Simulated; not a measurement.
All numbers below come from DFT PBE, scalar-relativistic, plane waves, PAW. Settings: cutoff 420 eV, Γ-centred meshes spaced at most about 0.3 Å⁻¹, and about 0.25 Å⁻¹ or finer for metals (2π included), Gaussian smearing. No spin polarisation in the final relaxations.

Temperature and zero-point effects are left out.

Two forms of Be3F2 were relaxed alike.

1.

Space group P6/mmm (No. 191). a = 5.890 Å, b = 5.890 Å, c = 2.605 Å, α = 90.00°, β = 90.00°, γ = 120.00°
```csv
atom,site,symmetry,x,y,z
Be,3f,mmm,0.5000,0.0000,0.0000
F,2c,-6m2,0.3333,0.6667,0.0000
```

2.

Space group Pm-3m (No. 221). a = 3.899 Å, b = 3.899 Å, c = 3.899 Å, α = 90.00°, β = 90.00°, γ = 90.00°
```
atom  site  symmetry       x       y       z
  Be    3d    4/mm.m  0.5000  0.0000  0.0000
   F    1b      m-3m  0.5000  0.5000  0.5000
   F    1a      m-3m  0.0000  0.0000  0.0000
```

Question: Which form is favoured at zero pressure, and by what margin per atom?

Answer: Cell 1 is lower, by 0.46 eV/atom. Cell 1 has space group P6/mmm (No. 191), 15.7 Å³/atom and no gap on its mesh; cell 2 has space group Pm-3m (No. 221), 11.9 Å³/atom and no gap. Counting F atoms around Be (those within 1.25 times the shortest such distance or 1.15 times the sum of covalent radii; the shortest distance is added where it is long for a bond), cell 1 has Be 2 and cell 2 has Be 2 from 1.9 Å. Both come from invented guesses. A third cell relaxed alike, in R-3m, lies 1.11 eV/atom below the lower of the two.

No dispersion correction is applied, so the spacing and binding between layers, chains or molecules are poorly described (P6/mmm), and this can change margins and order among such cells. Cells relaxed within their symmetry can be saddle points.

Run times: 3 of the runs behind this (PBE cell relaxation; inputs of 5 atoms) needed 7.8 to 78 s of wall time each, on one thread of Arm Neoverse V2. Launch command: `dft run input.yaml --threads 1 --pin off --max-ram 2560MiB --backend cpu --events-out ev --progress --plain --runs-dir out`. The hosts were shared, so the times are rough. The program was a development build.
